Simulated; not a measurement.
PrAl₃Mo₂: competing structures

Theory: DFT PBE, scalar-relativistic, plane waves, PAW, and for the lanthanide a 4f-in-core norm-conserving potential. All cells share a 660 eV cutoff and Γ-centred k meshes spaced at most about 0.3 Å⁻¹ (about 0.25 or finer for metals, 2π included). No spin polarisation.

Formation energies are uncorrected and refer to the elements' standard structures at the same level.

Temperature and zero-point effects are left out. The comparison covers the computed candidates alone. For metals, differences of a few meV/atom aren't resolved.

Invented guesses were relaxed alike, and ends that match in structure were merged. ΔE counts from the first row. Coordination counts all near atoms (those within 1.25 times the shortest distance at each site; a plus sign parts nearer from farther groups; a slash parts the counts of unlike sites). The ends were matched against large subsets of the Crystallography Open Database and the Materials Project, so a missing match doesn't prove that a structure is unreported.

| # | reached from | type and space group | atoms | Å³/atom | coordination | ΔE (meV/atom) | gap on mesh (eV) | in databases |
| --- | --- | --- | --- | --- | --- | --- | --- | --- |
| 1 | Al3Ni2Pt type (P4/mmm) | P4/mmm (No. 123) | 6 | 18.9 | Pr 12+2, Al 5+4/10, Mo 9 | 0 | 0.00 | no match |
| 2 | YSi2Ru3 type (P6/mmm) | P6/mmm (No. 191) | 6 | 19.2 | Pr 6+12, Al 8, Mo 6+6 | 8 | 0.00 | no match |
| 3 | TlAg3Te2 type (Cmmm) | Cmmm (No. 65) | 6 | 19.0 | Pr 12, Al 12, Mo 10 | 209 | 0.00 | no match |
| 4 | random cell | P6/mmm (No. 191) | 6 | 28.1 | Pr 2, Al 4, Mo 5 | 1243 | 0.00 | no match |

The lowest: Space group P4/mmm (No. 123), tetragonal, a = 3.374 Å, c = 9.957 Å. Around Pr lie 8 Al at 3.32 Å, 4 Pr at 3.37 Å and 2 Mo at 3.73 Å; Al on a site of symmetry 4mm is surrounded by 1 Al at 2.67 Å, 4 Mo at 2.78 Å, 4 Pr at 3.32 Å and 4 Al at 3.37 Å; Al on a site of symmetry 4/mmm has 2 Al at 2.67 Å, 8 Mo at 2.69 Å and 4 Al at 3.37 Å; Mo is surrounded by 1 Mo at 2.50 Å, 8 Al at 2.69–2.78 Å, 4 Mo at 3.37 Å and 1 Pr at 3.73 Å. Its energy over the elements is −0.12 eV/atom. It lies below the elements, which doesn't yet make it stable against other compounds or structures. An observed structure of this formula, if there is one, may be missing.

```cif
data_structure
_symmetry_space_group_name_H-M 'P4/mmm'
_symmetry_Int_Tables_number 123
_cell_length_a 3.3743
_cell_length_b 3.3743
_cell_length_c 9.9569
_cell_angle_alpha 90.000
_cell_angle_beta 90.000
_cell_angle_gamma 90.000
_cell_volume 113.37
loop_
_atom_site_label
_atom_site_type_symbol
_atom_site_symmetry_multiplicity
_atom_site_Wyckoff_symbol
_atom_site_fract_x
_atom_site_fract_y
_atom_site_fract_z
_atom_site_occupancy
Pr1 Pr 1 a 0.00000 0.00000 0.00000 1
Al1 Al 2 h 0.50000 0.50000 0.23149 1
Al2 Al 1 d 0.50000 0.50000 0.50000 1
Mo1 Mo 2 g 0.00000 0.00000 0.37467 1
```

The second: Space group P6/mmm (No. 191), hexagonal, a = 5.534 Å, c = 4.339 Å. Pr has 6 Mo at 3.19 Å, 12 Al at 3.52 Å and 2 Pr at 4.34 Å; around Al lie 4 Mo at 2.69 Å, 4 Al at 2.77 Å and 4 Pr at 3.52 Å; Mo has 6 Al at 2.69 Å, 3 Pr at 3.19 Å and 3 Mo at 3.19 Å. Counting all near atoms, the first has Pr 12+2, Al 5+4/10, Mo 9 and the second has Pr 6+12, Al 8, Mo 6+6. Shaken at random and relaxed again, row 1 came back. Cells without such a test can be saddle points. Some candidate types were left out of the draw beforehand, so a known form may be missing.

The lanthanide is trivalent by construction, without f bands, f moments or other valences. The reference runs of the other elements, and any phases without the lanthanide, used 420 eV, which shifts energies against them by under 10 meV/atom. The lanthanide's reference is the lowest of its hcp, dhcp and fcc cells.
